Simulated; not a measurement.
# BaZn in the CsCl-type structure

The computed numbers are results of PBE, scalar-relativistic (no spin polarisation) in a plane-wave PAW code at 420 eV, Γ-centred 8×8×8 mesh, 0.05 eV Gaussian smearing; PAW files: the program's generated set soft_2.

```yaml
crystal:
  lattice:
    - [4.09928, 0.00000, 0.00000]
    - [0.00000, 4.09928, 0.00000]
    - [0.00000, 0.00000, 4.09928]
  atoms:
    - { symbol: Ba, position: [0.00000, 0.00000, 0.00000] }
    - { symbol: Zn, position: [0.50000, 0.50000, 0.50000] }
```

This is a trial structure made by placing the elements on a prototype's sites, so it needn't be the stable form.

The run above is the reference. The same cell was run again with other input settings; several of them aren't fit for production, so the rows show the settings' effect and aren't properties of the material.

```tsv
keys changed	outcome	ΔE (meV/atom)	P (GPa)	gap on the mesh (eV)	cell moment (μB)	largest force component (eV/Å)	SCF iterations	rough core-seconds	new warnings
none (reference)	converged	0.0	0.0	metal	–	0.000	–	–	–
hamiltonian.pseudopotentials: {"kind": "nc", "accuracy": "standard"}; accuracy: "high"	converged	–	-3.6	metal	–	0.000	12	4	cutoff below recommended
scf.occupations.width: 0.05 → null; scf.occupations.method: "gaussian" → "tetrahedron_uncorrected"	converged	29.0	0.2	metal	–	0.000	7	2.9	band table not solved further
kpoints.mp_grid.shift: [0.5, 0.5, 0.5]; scf.algorithm: "direct_min"	converged	-7.6	0.1	metal	–	0.000	4	4	–
hamiltonian.dispersion: "d3bj"	converged	–	-1.2	metal	–	0.000	8	4	–
hamiltonian.xc: "pbe" → "rpbe"	converged	–	1.2	metal	–	0.000	8	2.9	–
scf.algorithm: "density_mixing"	converged	0.0	0.0	metal	–	0.000	8	2.7	–
scf.eigensolver.kind: "davidson"; scf.algorithm: "density_mixing"; scf.mixing.algorithm: "broyden"; scf.mixing.beta: 0.3	converged	0.0	0.0	metal	–	0.000	10	4	–
```

ΔE is the energy with the smearing extrapolated to zero. It is left out where the change alters the Hamiltonian or the spin treatment. The varied runs start from atomic densities (corrected by the program's trained start where that serves), with the default search for lower states unless a row changes it.

Problem. What happens with these changes: hamiltonian.xc: "pbe" → "lda"; scf.eigensolver.kind: "davidson"; basis.precision: "f64"; basis.ecutrho_ratio: 4 → 12?

Solution. outcome converged, P (GPa) -2.8, gap on the mesh (eV) metal, largest force component (eV/Å) 0.000, SCF iterations 7, rough core-seconds 3.

Changing scf.algorithm only steers the path to self-consistency, so the energy stays within 0.5 meV/atom.

Other pseudopotential files need their own cutoff; where it is too low, pressure and moments show the cutoff and not the files.

The pair part of a dispersion correction pulls inward (a three-body part mostly pushes out), and in metals and ionic crystals with large ions it often overbinds.

1 further run (cut off, refused for memory, with changed atoms or starts, or in doubt) is left out.

Of the reference: Spin–orbit coupling, which matters for such heavy elements, is left out.

Hardware used for the timed runs behind this: 2 threads of Arm Neoverse V1. The hosts were shared with other jobs. The program was a development build.
